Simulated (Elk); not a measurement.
# Turning relativity up and down in Ir (fcc type)

```
CELL_PARAMETERS angstrom
0.00000 1.90607 1.90607
1.90607 0.00000 1.90607
1.90607 1.90607 0.00000
ATOMIC_POSITIONS crystal
Ir 0.00000 0.00000 0.00000
```

The cell is held at a set volume and isn't relaxed, so it needn't be at zero pressure.

Computed with Elk 11.2.3 (with local patches); functional LDA, scalar-relativistic. Settings: a Γ-centred 17×17×17 k mesh, Fermi–Dirac smearing of 0.082 eV, R·Kmax = 7.5, lmax = 8, sphere radii Ir 2.35 bohr, no spin polarisation. Methods: all-electron APW+lo with Dirac cores.

Spin–orbit coupling is left out of the bands (the Dirac cores keep it), which matters for the heavy atoms. Elk's basis wasn't converged run by run.

The speed of light is multiplied by the factor in the first column at a fixed cell: 100 is the non-relativistic limit, and factors under 1 make relativity stronger than in nature. Core levels are depths below the Fermi level (valence top where gapped); d and s states are counted within 12 eV under the Fermi level. The bcc partner has the same volume and radius and a 18×18×18 mesh; energies are extrapolated to zero smearing.

```
c/c0  N(EF), interpolated DOS (states/eV/atom)  Ir 5s (eV)  Ir 4p splitting (eV)  centre of filled d (eV)  filled s in the sphere (e)  E(fcc) − E(bcc) (meV/atom)  sphere electrons − Z, Ir
 0.8                                         ?       110.5                156.73                    -3.88                        0.52                      -840.7                    -2.081
0.85                                         ?       104.3                131.03                    -3.84                        0.49                      -811.3                    -2.070
   1                                         ?        92.9                 84.45                    -3.77                        0.42                      -727.7                    -2.039
   2                                      0.94        76.3                 17.41                    -3.68                        0.32                      -548.0                    -1.953
 100                                      0.96        71.9                  0.01                    -3.64                        0.29                      -490.6                    -1.919
```

Q: What belongs in the row "0.85", column "N(EF), interpolated DOS (states/eV/atom)"?

A: 0.82.

Q: Give the missing entry: row "0.8", column "N(EF), interpolated DOS (states/eV/atom)".

A: 0.81.

Q: Give the missing entry: row "1", column "N(EF), interpolated DOS (states/eV/atom)".

A: 0.86.

Q: How does the Ir 4p splitting scale with c?

A: From c/c0 = 0.8 to 2 it falls from 156.73 to 17.41 eV, a power of c^-2.40. First-order theory gives c^−2; the excess comes from higher orders in (Z/c)², which pull the p1/2 state in.

Timing: 10 timed runs behind this took 37 to 47 s of wall time each (median 42 s), on one thread of Intel Xeon Platinum 8488C (Sapphire Rapids). Launch command: `OMP_NUM_THREADS=1 elk`. The hosts were shared with other jobs.
